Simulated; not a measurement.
Theory: DFT PBE, scalar-relativistic, plane waves, PAW. All cells share a 420 eV cutoff and Γ-centred k meshes spaced about 0.3 Å⁻¹ or finer (0.25 for metals, 2π included). Collinear spin in cells that started with moments and kept them past the coarse steps, no spin elsewhere.

These are static total energies at zero pressure. All come from trial cells, and lower structures may exist.

Question: These unrelaxed guesses for CrC2 are each relaxed within their symmetry. Order them by the energy at which they end, lowest first.
1.

```
CELL_PARAMETERS angstrom
3.00035 0.00000 0.00000
-1.50018 2.59838 0.00000
0.00000 0.00000 8.17337
ATOMIC_POSITIONS crystal
Cr 0.33333 0.66667 0.25000
Cr 0.66667 0.33333 0.75000
C 0.66667 0.33333 0.45200
C 0.33333 0.66667 0.54800
C 0.33333 0.66667 0.95200
C 0.66667 0.33333 0.04800
```

2.

```
CELL_PARAMETERS angstrom
3.04873 0.00000 0.00000
-1.52437 2.64028 0.00000
0.00000 0.00000 15.83202
ATOMIC_POSITIONS crystal
Cr 0.66667 0.33333 0.86100
Cr 0.33333 0.66667 0.13900
Cr 0.33333 0.66667 0.36100
Cr 0.66667 0.33333 0.63900
C 0.00000 0.00000 0.75000
C 0.33333 0.66667 0.75000
C 0.66667 0.33333 0.02800
C 0.33333 0.66667 0.97200
C 0.33333 0.66667 0.52800
C 0.66667 0.33333 0.47200
C 0.00000 0.00000 0.25000
C 0.66667 0.33333 0.25000
```

3.

```
CELL_PARAMETERS angstrom
2.73022 0.00000 0.00000
-1.36511 2.36444 0.00000
0.00000 0.00000 9.87078
ATOMIC_POSITIONS crystal
Cr 0.66667 0.33333 0.38200
Cr 0.33333 0.66667 0.61800
C 0.00000 0.00000 0.17600
C 0.33333 0.66667 0.17600
C 0.00000 0.00000 0.82400
C 0.66667 0.33333 0.82400
```

Answer: 3 (ends in P-3m1, 0 meV/atom), 1 (ends in P6_3/mmc, 100 meV/atom), 2 (ends in P6_3/mmc, 242 meV/atom). Even the lowest end lies +0.47 eV/atom against the elements.

Weakly bound directions are ill-defined at this level, which has no dispersion term (P-3m1), and this can change margins and order among such cells. The magnetic state reached may not be the lowest. Trial moments died out on the coarse mesh in P6_3/mmc; another magnetic start might hold. Cells relaxed within their symmetry can be saddle points. Some types were kept out of the candidates beforehand, so the set may lack a known form.

Cost: 6 of the runs behind this (PBE cell relaxation; inputs of 6 to 12 atoms) took 38 s to 2.5 min of wall time each (median 82 s), on one thread of Intel Xeon Platinum 8488C (Sapphire Rapids). Launch command: `dft run input.yaml --threads 1 --pin off --max-ram 2560MiB --backend cpu --events-out ev --progress --plain --runs-dir out`. The hosts were shared with other jobs. The program was a development build.
